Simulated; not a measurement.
## Two states of VO$_{2}$

```
V O
1.0
     4.63624    0.00000    0.00000
     0.00000    4.63624    0.00000
     0.00000    0.00000    3.04764
V O
2 4
Direct
  0.00000 0.00000 0.00000
  0.50000 0.50000 0.50000
  0.30400 0.30400 0.00000
  0.69600 0.69600 0.00000
  0.80400 0.19600 0.50000
  0.19600 0.80400 0.50000
```

Level: PBE, with U_eff = 4.85 eV on V d (all-electron-ortho-atomic projectors); 420 eV; 4×4×6 Γ-centred mesh; fermi-dirac occupations (width 0.0661 eV); the program, fixed geometry.

State A: V1 up, V2 up (collinear spin). State B: V1 up, V2 down (collinear spin).

Q: Compare the two self-consistent states.

A: State A is lower by 6.6 meV an atom at zero smearing.

| state | free energy (meV/atom) | largest moment in a small sphere (μB) | net moment (μB/cell) | gap on mesh (eV) | pressure (GPa) | largest force (eV/Å) |
| --- | --- | --- | --- | --- | --- | --- |
| A | 0.0 | 0.95 | 2.00 | 0.89 | -12.8 | 0.21 |
| B | 6.6 | 0.89 | 0.00 | 1.28 | -12.9 | 0.22 |

Origin: a known structure type with other elements, at an estimated volume, so it need not be a known compound. Caveats: atoms or cell far from equilibrium.

Of two timed runs behind this (inputs of 6 atoms), the shorter needed 63 s of wall time and the longer 64 s, on one thread (processor not recorded). The program was a development build.
